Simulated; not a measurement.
An input:

```yaml
crystal:
  lattice:
    - [0.0, 2.0583630936, 2.0583630936]
    - [2.0583630936, 0.0, 2.0583630936]
    - [2.0583630936, 2.0583630936, 0.0]
  atoms:
    - { symbol: Nb, position: [0.0, 0.0, 0.0] }
hamiltonian:
  xc: pbesol
  pseudopotentials:
    kind: paw
    paw:
      Nb: "pseudopotentials/Nb.paw"
basis:
  ecutwfc: 420
  fft_grid_basis: typed
kpoints:
  mp_grid: { grid: [15, 15, 15], shift: [0, 0, 0] }
magnetization:
  spin_polarized: false
scf:
  occupations: { method: fermi_dirac, width: 0.1 }
  lower_state_search: "off"
output:
  stress: true
  write_density: true
  write_potential: true
  elf: true
  volumetric_format: npy
```

Terminal output

```
Warning: the record states the generating functional pbe (its physics header spells it `PBE`), which answers neither for hamiltonian.xc's functional nor for the pbesol family's — results may be inconsistent (PPs are generated against a specific XC)
Engine: dft, aarch64-unknown-linux-gnu
Pseudopotentials: kind: paw
Pseudopotential: Nb, paw, valence charge 13, recommended cutoff 420 eV (normal) 
Functional definition: PBEsol
  exchange = pbesol_x
  correlation = pbesol_c
Crystal: 1 atoms, lattice volume = 17.442 Å³
Basis set: ecut = 420 eV, 331 PW (Γ)
Bands: 11, of which v1, the nominal top of the filled ones, is band 7 counted from 1 (6 counted from 0)
Symmetry: 48 space group operations
Space group: Fm-3m (ITA 225), of the structure as read, at distance tolerance 2.6e-5 Å
k-points: 120 of 3375
Non-local potential: Nb, projectors of the file, l = 0: 3, l = 1: 2, l = 2: 2, l = 3: 1
PAW form: soft (Blöchl's): semilocal exchange-correlation on the pseudo side does not see the compensation charge
PAW frozen core: Nb, regenerated for the run's functional, and the local potential with it (the file was generated under x = pbe(κ = 0.804, μ = 0.2195149727645171), c = pbe(β = 0.06672455060314922))
PAW one-centre angular grid: Nb, 590 points (default); XC on 64 Gauss nodes
Initial density: superposition of atomic densities (neutral atoms: chi_scale 0, normalization atom), corrected by the library's trained network
Initial wavefunctions: pseudopotential atomic-orbital guess
Functional: x = pbesol(κ = 0.804, μ = 0.12345679012345678), c = pbesol(β = 0.046)
SCF iter   1: F=—  HF=-4495.115279 eV  |F-HF|=—  |Δ(HF+E_count)|=         —  Δρ=4.88e-3  dr2=1.68e-3  ethr=1.77e-3  ⟨swp⟩=5.0  Hψ=7732  notcnv=0
SCF iter   2: F=—  HF=-4495.114937 eV  |F-HF|=—  |Δ(HF+E_count)|=   3.42e-4  Δρ=2.31e-3  dr2=2.41e-4  ethr=1.29e-5  ⟨swp⟩=2.1  Hψ=2708  notcnv=0
SCF iter   3: F=—  HF=-4495.114936 eV  |F-HF|=—  |Δ(HF+E_count)|=   1.07e-6  Δρ=5.58e-4  dr2=1.61e-5  ethr=1.86e-6  ⟨swp⟩=1.0  Hψ=1318  notcnv=0
SCF iter   4: F=—  HF=-4495.114937 eV  |F-HF|=—  |Δ(HF+E_count)|=   7.66e-7  Δρ=5.16e-5  dr2=1.79e-7  ethr=1.24e-7  ⟨swp⟩=2.0  Hψ=1946  notcnv=0
iter 5 did not close the SCF: its close was put off for the readings that it lacked (scf_convergence_deferred on its scf_iter line)
SCF iter   5: F=-4495.114937 eV  HF=-4495.114937 eV  |F-HF|=1.57e-9  |Δ(HF+E_count)|=   1.58e-9  Δρ=6.02e-6  dr2=2.61e-9  ethr=1.38e-9  ⟨swp⟩=2.1  Hψ=2119  notcnv=0
SCF iter   6: F=-4495.114937 eV  HF=-4495.114937 eV  |F-HF|=5.64e-11  |Δ(HF+E_count)|=  8.68e-10  Δρ=1.22e-6  dr2=9.33e-11  ethr=2.01e-11  ⟨swp⟩=4.1  Hψ=5979  notcnv=0
SCF 1 converged in 6 iterations: F = -4495.114937 eV  dr2 = 9.33e-11
SCF converged after 6 iterations
Free energy (F): -4495.114937 eV
Harris-Foulkes:  -4495.114937 eV  (|F-HF|=5.64e-11)
Internal energy: -4495.068416 eV  (E = F + TS)
E sigma→0 (E₀):  -4495.091676 eV
Entropy (-TS):   -0.046521 eV (-46.521 meV/atom)
Fermi energy:    18.710521 eV
--- Per-component energies (eV) ---
  E_band       = -59.326176
  E_kinetic    = 396.791496
  E_local      = -675.995188  (includes V_loc(G=0)·N_el)
  E_nonlocal   = 121.794119
  E_hartree    = 210.224957
  E_xc         = -175.021514
  E_vxc        = -213.212553  (∫ρ·V_xc dr)
  E_paw        = -3017.915251  (= ΣΔE_a)
  E_vpaw       = -109.153805  (= ΣTr[D̂ρ^β])
  E_aug_tail   = 0.000006  (compensation charges beyond the density's cutoff)
  E_ewald      = -1355.135748
  E_core_change = 0.188709  (= ΣΔE_core)
  E_smearing   = -0.046521  (= −TS)
  E_closure    = 0.000000  (closes the sum)
  Σ components = -4495.114937   (vs F -4495.114937, Δ=0.00e0)
--- Stress (GPa, compression-positive) ---
        7.236283       0.000000       0.000000
        0.000000       7.236283       0.000000
        0.000000      -0.000000       7.236283
  P = ⅓ Tr σ = 7.2363 GPa (72.363 kbar)
--- Band table (eV; the first three rows and the last of 120) ---
  k-point 0: bands = ["-35.8886", "-11.1587", "-11.1587", "-11.1587", "12.3200", "18.7440", "18.7440", "18.7440", "21.6185", "21.6185", "30.5230"]
  k-point 1: bands = ["-35.8774", "-11.2294", "-11.1672", "-11.1672", "12.5005", "18.6008", "18.8279", "18.8279", "21.5391", "21.5391", "30.8896"]
  k-point 2: bands = ["-35.8457", "-11.4263", "-11.1913", "-11.1913", "13.0038", "18.2648", "19.0295", "19.0295", "21.3864", "21.3864", "31.7979"]
  k-point 119: bands = ["-35.5382", "-12.1835", "-12.1156", "-11.7034", "15.7753", "17.1742", "17.8240", "20.7458", "24.3242", "29.1244", "29.4803"]
```

Run time: the PBEsol equation of state behind this took 0.91 s of wall time on 2 threads (processor not recorded). The program was a development build.
